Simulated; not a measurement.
# NaLuSe2 in the NaFeO2-type structure

Level of theory: DFT, PBE, scalar-relativistic, no spin polarisation; plane waves to 420 eV with PAW datasets, Γ-centred 10×10×10 mesh, 0.05 eV Gaussian smearing. The datasets are the program's generated set soft_2.

```xyz
4
Lattice="2.0345 1.1746 7.0023 -2.0345 1.1746 7.0023 0.0000 -2.3492 7.0023" Properties=species:S:1:pos:R:3 pbc="T T T"
Na    0.0000    0.0000   10.5034
Lu    0.0000    0.0000    0.0000
Se    0.0000    0.0000    5.4227
Se    0.0000    0.0000   15.5842
```

The cell came from substitution into a structure type; whether the compound takes it is for experiment to say.

The geometry was relaxed with PBE and stays fixed; the gap of the first row includes a band path, the others are on their meshes. A negative pressure means that the level wants a smaller cell.

| level | k-mesh | gap (eV) | P (GPa) | f electrons (Löwdin) | rough cost (core-min) |
| --- | --- | --- | --- | --- | --- |
| PBE | 10×10×10 | 1.92 | 0.0 | 14.00 | – |
| r²SCAN | 10×10×10, 500 eV | 2.34 | -1.1 | 14.00 | 1.8 |
| LDA | 10×10×10 | 1.77 | -4.3 | 14.00 | 0.6 |
| PBEsol | 10×10×10 | 1.83 | -2.3 | 14.00 | 0.6 |

Q: Give the gap and the pressure for PBE with spin–orbit coupling (10×10×10).

A: Gap 1.77 eV, pressure -0.1 GPa; cost roughly 8 core-minutes.

**Why the levels differ.**

To first order a pressure P at this geometry moves the equilibrium volume by ΔV/V ≈ P/B0, with B0 = 39 GPa from PBE's equation of state: r²SCAN −1.09/39.3 = −2.8 %, about 24.4 Å³/atom; PBEsol −2.27/39.3 = −5.8 %, about 23.6 Å³/atom; LDA −4.27/39.3 = −10.9 %, about 22.4 Å³/atom (from 25.10). These are estimates, not relaxations, and those over 6 % overshoot where the cell shrinks, since it stiffens.

The pressures rise from LDA over PBEsol to PBE. The gradient terms favour an uneven density and so weaken the binding; PBEsol's are smaller than PBE's, and LDA has none.

Spin–orbit coupling narrows the gap on the mesh by 0.16 eV: it mixes and splits the levels near the band edges, and the outer parts move into the gap.

Kohn–Sham gaps of semilocal functionals lie under measured ones, often by a third or more.

Pressures are a third of the stress tensor's trace; costs are rough, on shared cores (Arm Neoverse V2).
